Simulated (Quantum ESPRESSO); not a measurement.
# Grüneisen parameters and expansion of PbS (Fm-3m), part 3 of 9

Aim: how the vibrations of PbS shift with volume, and the expansion that follows.

Quantum ESPRESSO 7.5; DFT PBE+D3(BJ), scalar-relativistic, plane waves, GBRV ultrasoft pseudopotentials.

So far. Step 2 (Probe on a coarse mesh): The start is under -0.053 GPa at this level and looks like an insulator or semiconductor on this mesh. Step 3 (Finding the static equilibrium): After the last step pw.x solved the final cell once more on a basis chosen for it, which moves the energy without moving the atoms.

The database entry behind the starting cell differs from later determinations by our own check (about 0.1 % short), so it need not match the best structure at ambient conditions.

### 4. Ground state at this cell

A tight ground state at this cell gives the energy of this member; its pressure is the stress at this cutoff, which can carry an offset from the finite basis.

scf.in reads:

```
 &control
    calculation='scf',
    prefix='x',
    outdir='./tmp',
    pseudo_dir='./pseudo',
    tprnfor=.true.,
    tstress=.true.,
 /
 &system
    ibrav=0,
    nat=2,
    ntyp=2,
    ecutwfc=40.0,
    ecutrho=240.0,
    occupations='fixed',
    nbnd=12,
    vdw_corr='grimme-d3',
    dftd3_version=4,
    dftd3_threebody=.false.,
 /
 &electrons
    conv_thr=1.0d-12,
    mixing_beta=0.7,
    electron_maxstep=100,
 /
ATOMIC_SPECIES
 Pb    207.2000  Pb.upf
 S      32.0600  S.upf
CELL_PARAMETERS angstrom
     0.000000000    2.964732094    2.964732094
     2.964732094    0.000000000    2.964732094
     2.964732094    2.964732094    0.000000000
ATOMIC_POSITIONS crystal
 Pb     0.000000000   0.000000000   0.000000000
 S      0.500000000   0.500000000   0.500000000
K_POINTS automatic
 10 10 10 0 0 0
```

Run with:

```sh
$ OMP_NUM_THREADS=1 mpirun -n 8 pw.x -nk 8 -in scf.in > scf.out
```

The log of the run:

```text
[banner, memory and clock lines left out]
Program PWSCF v.7.5

     Message from routine setup:
     using ibrav=0 with symmetry is DISCOURAGED, use correct ibrav instead

     G-vector sticks info

     bravais-lattice index     =            0
     lattice parameter (alat)  =       7.9232  a.u.
     unit-cell volume          =     351.7086 (a.u.)^3
     number of atoms/cell      =            2
     number of atomic types    =            2
     number of electrons       =        20.00
     number of Kohn-Sham states=           12
     kinetic-energy cutoff     =      40.0000  Ry
     charge density cutoff     =     240.0000  Ry
     scf convergence threshold =      1.0E-12
     mixing beta               =       0.7000
     number of iterations used =            8  plain     mixing
     Exchange-correlation=  SLA  PW   PBX  PBC
                           (   1   4   3   4   0   0   0)

     celldm(1)=   7.923176  celldm(2)=   0.000000  celldm(3)=   0.000000
     celldm(4)=   0.000000  celldm(5)=   0.000000  celldm(6)=   0.000000

     crystal axes: (cart. coord. in units of alat)
               a(1) = (   0.000000   0.707107   0.707107 )
               a(2) = (   0.707107   0.000000   0.707107 )
               a(3) = (   0.707107   0.707107   0.000000 )

     reciprocal axes: (cart. coord. in units 2 pi/alat)
               b(1) = ( -0.707107  0.707107  0.707107 )
               b(2) = (  0.707107 -0.707107  0.707107 )
               b(3) = (  0.707107  0.707107 -0.707107 )

     PseudoPot. # 1 for Pb read from file:
     ./pseudo/Pb.upf
     Pseudo is Ultrasoft + core correction, Zval = 14.0
     Using radial grid of  899 points,  6 beta functions with:
                l(1) =   0
                l(2) =   0
                l(3) =   1
                l(4) =   1
                l(5) =   2
                l(6) =   2
     Q(r) pseudized with  6 coefficients,  rinner =    1.000   1.000   1.000
                                                       1.000   1.000

     PseudoPot. # 2 for S  read from file:
     ./pseudo/S.upf
     Pseudo is Ultrasoft + core correction, Zval =  6.0
     Using radial grid of  907 points,  6 beta functions with:
                l(1) =   0
                l(2) =   0
                l(3) =   1
                l(4) =   1
                l(5) =   2
                l(6) =   2
     Q(r) pseudized with  8 coefficients,  rinner =    1.300   1.300   1.300
                                                       1.300   1.300

     atomic species   valence    mass     pseudopotential
     Pb               14.00   207.20000     Pb( 1.00)
     S                 6.00    32.06000     S ( 1.00)

     48 Sym. Ops., with inversion, found

   Cartesian axes

     site n.     atom                  positions (alat units)
         1        Pb     tau(   1) = (   0.0000000   0.0000000   0.0000000  )
         2        S      tau(   2) = (   0.7071068   0.7071068   0.7071068  )

     DFT-D3 Dispersion Correction (no 3-body):
       Reference C6 values for interpolation:

         atom   Coordination number   C6
         S          0.000           268.01
         S          0.995           261.99
         S          1.990           251.62
         Pb         0.000          1477.63
         Pb         0.938          1266.00
         Pb         1.936          1088.91
         Pb         2.908          1048.37
         Pb         3.910           910.57

       Values used:

         atom   Coordination number  R0_AB[au]  C6      C8
         Pb         4.748            4.041    910.57 144158.57
         S          4.070            3.128    251.62  12327.25

         Molecular C6 ( Ry / a.u.^6 ) =      2116.69

     number of k points=    47
                       cart. coord. in units 2pi/alat
        k(    1) = (   0.0000000   0.0000000   0.0000000), wk =   0.0020000
        k(    2) = (   0.0707107   0.0707107  -0.0707107), wk =   0.0160000
        k(    3) = (   0.1414214   0.1414214  -0.1414214), wk =   0.0160000
        k(    4) = (   0.2121320   0.2121320  -0.2121320), wk =   0.0160000
        k(    5) = (   0.2828427   0.2828427  -0.2828427), wk =   0.0160000
        k(    6) = (  -0.3535534  -0.3535534   0.3535534), wk =   0.0080000
        k(    7) = (   0.1414214  -0.0000000   0.0000000), wk =   0.0120000
        k(    8) = (   0.2121320   0.0707107  -0.0707107), wk =   0.0480000
        k(    9) = (   0.2828427   0.1414214  -0.1414214), wk =   0.0480000
        k(   10) = (   0.3535534   0.2121320  -0.2121320), wk =   0.0480000
        k(   11) = (  -0.2828427  -0.4242641   0.4242641), wk =   0.0480000
        k(   12) = (  -0.2121320  -0.3535534   0.3535534), wk =   0.0480000
        k(   13) = (  -0.1414214  -0.2828427   0.2828427), wk =   0.0480000
        k(   14) = (  -0.0707107  -0.2121320   0.2121320), wk =   0.0480000
        k(   15) = (   0.0000000  -0.1414214   0.1414214), wk =   0.0240000
        k(   16) = (   0.2828427  -0.0000000   0.0000000), wk =   0.0120000
[...]
k(   40) = (   0.0000000  -0.2828427   0.4242641), wk =   0.0480000
        k(   41) = (  -0.1414214  -0.5656854   0.7071068), wk =   0.0480000
        k(   42) = (  -0.0707107  -0.4949747   0.6363961), wk =   0.0960000
        k(   43) = (   0.0000000  -0.4242641   0.5656854), wk =   0.0480000
        k(   44) = (  -0.7071068   0.1414214   0.0000000), wk =   0.0240000
        k(   45) = (  -0.1414214  -0.4242641   0.7071068), wk =   0.0480000
        k(   46) = (  -0.0707107  -0.3535534   0.6363961), wk =   0.0480000
        k(   47) = (  -0.7071068   0.2828427   0.0000000), wk =   0.0240000

     Dense  grid:    22219 G-vectors     FFT dimensions: (  40,  40,  40)

     Smooth grid:    12039 G-vectors     FFT dimensions: (  32,  32,  32)

     Check: negative core charge=   -0.000005

     Initial potential from superposition of free atoms

     starting charge      19.9976, renormalised to      20.0000

     negative rho (up, down):  1.655E-02 0.000E+00
     Starting wfcs are   13 randomized atomic wfcs

     per-process dynamical memory:    32.1 Mb

     Self-consistent Calculation

     iteration #  1     ecut=    40.00 Ry     beta= 0.70
     Davidson diagonalization with overlap
     ethr =  1.00E-02,  avg # of iterations =  2.4

     Threshold (ethr) on eigenvalues was too large:
     Diagonalizing with lowered threshold

     Davidson diagonalization with overlap
     ethr =  6.63E-04,  avg # of iterations =  1.4

     negative rho (up, down):  1.538E-02 0.000E+00

     total energy              =    -188.33074454 Ry
     estimated scf accuracy    <       0.12866201 Ry

     iteration #  2     ecut=    40.00 Ry     beta= 0.70
[...]
negative rho (up, down):  1.602E-02 0.000E+00

     total energy              =    -188.38590011 Ry
     estimated scf accuracy    <          2.1E-12 Ry

     iteration # 18     ecut=    40.00 Ry     beta= 0.70
     Davidson diagonalization with overlap
     ethr =  1.00E-13,  avg # of iterations =  1.0

     negative rho (up, down):  1.602E-02 0.000E+00

     End of self-consistent calculation

          k = 0.0000 0.0000 0.0000 (  1459 PWs)   bands (ev):

    -8.1844  -8.1844  -8.1844  -8.1661  -8.1661  -4.9571   2.6094   6.4703
     6.4703   6.4703  13.8611  13.8611

          k = 0.0707 0.0707-0.0707 (  1462 PWs)   bands (ev):

    -8.1840  -8.1820  -8.1820  -8.1672  -8.1672  -4.8713   2.3072   6.4973
     6.4973   6.6996  12.9736  13.3094

          k = 0.1414 0.1414-0.1414 (  1486 PWs)   bands (ev):

    -8.1829  -8.1829  -8.1829  -8.1626  -8.1626  -4.6253   1.5952   6.5761
     6.5761   7.2025  11.6191  12.3311

          k = 0.2121 0.2121-0.2121 (  1501 PWs)   bands (ev):

    -8.1907  -8.1907  -8.1820  -8.1501  -8.1501  -4.2619   0.7707   6.6938
     6.6938   7.7413  10.4496  11.4425

          k = 0.2828 0.2828-0.2828 (  1492 PWs)   bands (ev):

    -8.1979  -8.1979  -8.1815  -8.1391  -8.1391  -3.8883   0.0788   6.8115
     6.8115   8.2467   9.5479  10.8279

          k =-0.3536-0.3536 0.3536 (  1502 PWs)   bands (ev):

    -8.2007  -8.2007  -8.1813  -8.1349  -8.1349  -3.7135  -0.2084   6.8638
     6.8638   8.6466   9.0106  10.6053

          k = 0.1414-0.0000 0.0000 (  1467 PWs)   bands (ev):

    -8.1869  -8.1789  -8.1789  -8.1738  -8.1637  -4.8417   2.2515   6.3404
     6.3404   7.0373  12.2392  13.5897

          k = 0.2121 0.0707-0.0707 (  1487 PWs)   bands (ev):

    -8.1879  -8.1842  -8.1757  -8.1708  -8.1589  -4.6464   1.7606   6.2596
     6.3232   7.4731  11.1622  12.8968

          k = 0.2828 0.1414-0.1414 (  1489 PWs)   bands (ev):

    -8.1975  -8.1838  -8.1808  -8.1608  -8.1475  -4.3176   1.0406   6.2823
     6.4180   7.7305  10.3735  12.0301

          k = 0.3536 0.2121-0.2121 (  1489 PWs)   bands (ev):

    -8.2065  -8.1887  -8.1806  -8.1503  -8.1374  -3.9372   0.3352   6.4127
     6.4534   7.7942   9.9486  11.4694

          k =-0.2828-0.4243 0.4243 (  1502 PWs)   bands (ev):

    -8.2094  -8.1946  -8.1787  -8.1425  -8.1342  -3.6779  -0.0918   6.3156
     6.6189   7.9328   9.6539  10.9960

          k =-0.2121-0.3536 0.3536 (  1500 PWs)   bands (ev):

    -8.2055  -8.1958  -8.1785  -8.1403  -8.1396  -3.7376  -0.0062   6.1066
     6.8199   8.1729   9.4839  10.7617

          k =-0.1414-0.2828 0.2828 (  1493 PWs)   bands (ev):

    -8.1963  -8.1917  -8.1799  -8.1518  -8.1446  -4.0640   0.5310   5.9799
     6.9099   8.1203   9.8307  10.9462

          k =-0.0707-0.2121 0.2121 (  1497 PWs)   bands (ev):

    -8.1860  -8.1837  -8.1822  -8.1661  -8.1533  -4.4415   1.2518   6.0044
     6.8482   7.7028  10.7333  11.5507

          k = 0.0000-0.1414 0.1414 (  1486 PWs)   bands (ev):

    -8.1841  -8.1800  -8.1781  -8.1739  -8.1621  -4.7309   1.9157   6.1975
     6.6863   7.1496  11.9200  12.4397

          k = 0.2828-0.0000 0.0000 (  1491 PWs)   bands (ev):

    -8.2020  -8.1932  -8.1641  -8.1641  -8.1572  -4.5029   1.6500   6.0076
     6.0076   7.5124  10.7641  13.4745

          k = 0.3536 0.0707-0.0707 (  1502 PWs)   bands (ev):

[...]
k = 0.4243 0.1414-0.1414 (  1514 PWs)   bands (ev):

[...]
k =-0.2121-0.4950 0.4950 (  1505 PWs)   bands (ev):

[...]
k =-0.1414-0.4243 0.4243 (  1507 PWs)   bands (ev):

[...]
k =-0.0707-0.3536 0.3536 (  1499 PWs)   bands (ev):

[...]
k = 0.0000-0.2828 0.2828 (  1502 PWs)   bands (ev):

[...]
k = 0.4243 0.0000-0.0000 (  1495 PWs)   bands (ev):

[...]
k = 0.4950 0.0707-0.0707 (  1496 PWs)   bands (ev):

[...]
k =-0.1414-0.5657 0.5657 (  1508 PWs)   bands (ev):

[...]
k =-0.0707-0.4950 0.4950 (  1507 PWs)   bands (ev):

[...]
k =-0.0000-0.4243 0.4243 (  1508 PWs)   bands (ev):

[...]
k = 0.5657-0.0000 0.0000 (  1524 PWs)   bands (ev):

[...]
k =-0.0707-0.6364 0.6364 (  1509 PWs)   bands (ev):

[...]
k = 0.0000-0.5657 0.5657 (  1500 PWs)   bands (ev):

[...]
k =-0.7071 0.0000 0.0000 (  1524 PWs)   bands (ev):

[...]
k = 0.2828 0.1414 0.0000 (  1494 PWs)   bands (ev):

[...]
k = 0.3536 0.2121-0.0707 (  1507 PWs)   bands (ev):

[...]
k =-0.2828-0.4243 0.5657 (  1503 PWs)   bands (ev):

[...]
k =-0.2121-0.3536 0.4950 (  1506 PWs)   bands (ev):

[...]
k = 0.4243 0.1414-0.0000 (  1501 PWs)   bands (ev):

[...]
k =-0.2121-0.4950 0.6364 (  1504 PWs)   bands (ev):

[...]
k =-0.1414-0.4243 0.5657 (  1504 PWs)   bands (ev):

[...]
k =-0.0707-0.3536 0.4950 (  1509 PWs)   bands (ev):

[...]
k = 0.0000-0.2828 0.4243 (  1509 PWs)   bands (ev):

    -8.2273  -8.1793  -8.1775  -8.1480  -8.1462  -3.7359   0.5100   4.9572
     6.1692   7.6484  10.3589  11.6945

          k =-0.1414-0.5657 0.7071 (  1507 PWs)   bands (ev):

    -8.2880  -8.2000  -8.1526  -8.1337  -8.1297  -3.4637   0.9788   4.3552
     5.1034   6.0335  12.7027  12.7234

          k =-0.0707-0.4950 0.6364 (  1503 PWs)   bands (ev):

    -8.2858  -8.1910  -8.1579  -8.1418  -8.1265  -3.3046   0.7834   3.9770
     4.9743   6.5865  11.9357  12.9061

          k = 0.0000-0.4243 0.5657 (  1509 PWs)   bands (ev):

    -8.2680  -8.1776  -8.1648  -8.1547  -8.1301  -3.3072   0.5290   4.0913
     5.1784   7.1680  11.0835  12.7538

          k =-0.7071 0.1414 0.0000 (  1510 PWs)   bands (ev):

    -8.3076  -8.2021  -8.1472  -8.1322  -8.1234  -3.2668   1.1388   3.5798
     4.9871   5.9065  12.6562  13.1387

          k =-0.1414-0.4243 0.7071 (  1508 PWs)   bands (ev):

    -8.2650  -8.1801  -8.1698  -8.1496  -8.1299  -3.3830   0.5803   4.6142
     4.6832   7.3705  10.9371  13.0730

          k =-0.0707-0.3536 0.6364 (  1510 PWs)   bands (ev):

    -8.2689  -8.1729  -8.1658  -8.1625  -8.1266  -3.2892   0.5696   4.3851
     4.4917   7.6147  10.7073  13.1442

          k =-0.7071 0.2828 0.0000 (  1510 PWs)   bands (ev):

    -8.2819  -8.1812  -8.1616  -8.1545  -8.1234  -3.2444   0.7521   3.9601
     4.4897   7.2855  11.2403  13.0557

     highest occupied, lowest unoccupied level (ev):     8.6466    9.0106

!    total energy              =    -188.38590011 Ry
     estimated scf accuracy    <          5.2E-14 Ry

     The total energy is the sum of the following terms:
     one-electron contribution =     -36.73380816 Ry
     hartree contribution      =      31.50738435 Ry
     xc contribution           =     -71.84055340 Ry
     ewald contribution        =    -111.26783345 Ry
     DFT-D3 Dispersion         =      -0.05108944 Ry

     convergence has been achieved in  18 iterations

     negative rho (up, down):  1.602E-02 0.000E+00

     Forces acting on atoms (cartesian axes, Ry/au):

     atom    1 type  1   force =     0.00000000    0.00000000    0.00000000
     atom    2 type  2   force =     0.00000000    0.00000000    0.00000000

     Total force =     0.000000     Total SCF correction =     0.000000

     Computing stress (Cartesian axis) and pressure

     negative rho (up, down):  1.602E-02 0.000E+00
          total   stress  (Ry/bohr**3)                   (kbar)     P=        0.00
   0.00000001  -0.00000000  -0.00000000            0.00       -0.00       -0.00
  -0.00000000   0.00000001   0.00000000           -0.00        0.00        0.00
  -0.00000000  -0.00000000   0.00000001           -0.00       -0.00        0.00

     XML data file, charge density, pseudopotentials, collected wavefunctions
```

Wall time 8.2 s (8 MPI ranks of Arm Neoverse N1, shared host); 65 s of CPU time.

On a basis chosen for the relaxed cell the pressure is 0 GPa, small enough for phonons.

### 5. Ph1.000 field d3hess

d3hess.in reads:

```
 &input
    prefix='x',
    outdir='./tmp',
    step=0.001,
 /
```

Run with:

```sh
$ d3hess.x -in d3hess.in > d3hess.out
```

The log of the run:

```text
[banner, memory and clock lines left out]
Program d3hess v.7.5

     ./tmp/x.save/

     IMPORTANT: XC functional enforced from input :
     Exchange-correlation= PBE
                           (   1   4   3   4   0   0   0)
     Any further DFT definition will be discarded
     Please, verify this is what you really want

     G-vector sticks info

     Check: negative core charge=   -0.000005

     negative rho (up, down):  1.602E-02 0.000E+00

     Differentiation step:           0.001000000000
     DFT-D3 version:    4
     DFT-D3 threebody: F
     Using a general (and memory consuming) algorithm for any q

 |G(force)| =   1.0568595281072072E-002  supercell gradient
 |G(force)| =   4.9170861454531435E-008  supercell gradient for atoms in the unit cell
 |G(force)| =   4.9170861454531435E-008  unit cell gradient

     Number of images for CN:    7   7   7

     Number of images for VdW:   15  15  15

     DFT-D3 dispersion forces in the unit cell:
     atom    1 type  1   force =    -0.00000002   -0.00000002   -0.00000002
     atom    2 type  2   force =     0.00000002    0.00000002    0.00000002

     Number of cells replicated along each semiaxis:   15  15  15

     Number of cells used for Hessian allocations:   15  15  15
     Number of cells in the supercell (Hessian):     29791
     Number of atoms in the supercell (Hessian):     59582
     Hessian allocation dimensions:   1072476

     Three body terms in DFT-D3 disabled for Hessian calculation
     Displacement step:    1   1  -1

 |G(force)| =   1.1938126843690257E-002  supercell gradient
 |G(force)| =   1.3440032857059476E-007  supercell gradient for atoms in the unit cell
 |G(force)| =   1.3440032857059476E-007  unit cell gradient
     Displacement step:    1   1   1

 |G(force)| =   1.1938117201366904E-002  supercell gradient
 |G(force)| =   1.0162922954346816E-007  supercell gradient for atoms in the unit cell
 |G(force)| =   1.0162922954346816E-007  unit cell gradient
 |H(unit cell)| =   2.0324974744374828E-007
     Displacement step:    1   2  -1

 |G(force)| =   1.1938126843690510E-002  supercell gradient
 |G(force)| =   1.3440032857113212E-007  supercell gradient for atoms in the unit cell
 |G(force)| =   1.3440032857113212E-007  unit cell gradient
     Displacement step:    1   2   1

 |G(force)| =   1.1938117201366718E-002  supercell gradient
 |G(force)| =   1.0162922954308282E-007  supercell gradient for atoms in the unit cell
 |G(force)| =   1.0162922954308282E-007  unit cell gradient
 |H(unit cell)| =   2.0324974744298601E-007
     Displacement step:    1   3  -1

 |G(force)| =   1.1938126843690484E-002  supercell gradient
 |G(force)| =   1.3440032857157427E-007  supercell gradient for atoms in the unit cell
 |G(force)| =   1.3440032857157427E-007  unit cell gradient
     Displacement step:    1   3   1

 |G(force)| =   1.1938117201366687E-002  supercell gradient
 |G(force)| =   1.0162922954264377E-007  supercell gradient for atoms in the unit cell
 |G(force)| =   1.0162922954264377E-007  unit cell gradient
 |H(unit cell)| =   2.0324974744262848E-007
     Displacement step:    2   1  -1

 |G(force)| =   1.0568782170657194E-002  supercell gradient
 |G(force)| =   2.0182801952562877E-007  supercell gradient for atoms in the unit cell
 |G(force)| =   2.0182801952562877E-007  unit cell gradient
     Displacement step:    2   1   1

 |G(force)| =   1.0568949235697069E-002  supercell gradient
 |G(force)| =   2.6737953960505302E-007  supercell gradient for atoms in the unit cell
 |G(force)| =   2.6737953960505302E-007  unit cell gradient
 |H(unit cell)| =   4.3642774845691311E-007
     Displacement step:    2   2  -1

 |G(force)| =   1.0568782170657442E-002  supercell gradient
 |G(force)| =   2.0182801953119669E-007  supercell gradient for atoms in the unit cell
 |G(force)| =   2.0182801953119669E-007  unit cell gradient
     Displacement step:    2   2   1

 |G(force)| =   1.0568949235697003E-002  supercell gradient
 |G(force)| =   2.6737953960237968E-007  supercell gradient for atoms in the unit cell
 |G(force)| =   2.6737953960237968E-007  unit cell gradient
 |H(unit cell)| =   4.3642774846266828E-007
     Displacement step:    2   3  -1

 |G(force)| =   1.0568782170657149E-002  supercell gradient
 |G(force)| =   2.0182801952972479E-007  supercell gradient for atoms in the unit cell
 |G(force)| =   2.0182801952972479E-007  unit cell gradient
     Displacement step:    2   3   1

 |G(force)| =   1.0568949235697392E-002  supercell gradient
 |G(force)| =   2.6737953960255454E-007  supercell gradient for atoms in the unit cell
 |G(force)| =   2.6737953960255454E-007  unit cell gradient
 |H(unit cell)| =   4.3642774846189271E-007

     Writing Hessian on file: ./tmp/x.hess
```

The job ended after 2.6 s (1 thread).

[end of part 3 of 9]

[Logs are printed without paths, hosts, clocks, repeated set-up lines and the standing remarks that a program may print on its own settings, such as how far it seeks lower states.]

[Hosts, paths, dates, database ids (printed as entryN), source tags and the programs' standing remarks are cut or masked in the printed files.]

[A step with changed settings may run another functional than the one named; its input shows which.]

[Of the runs on displaced cells, only some may be shown.]
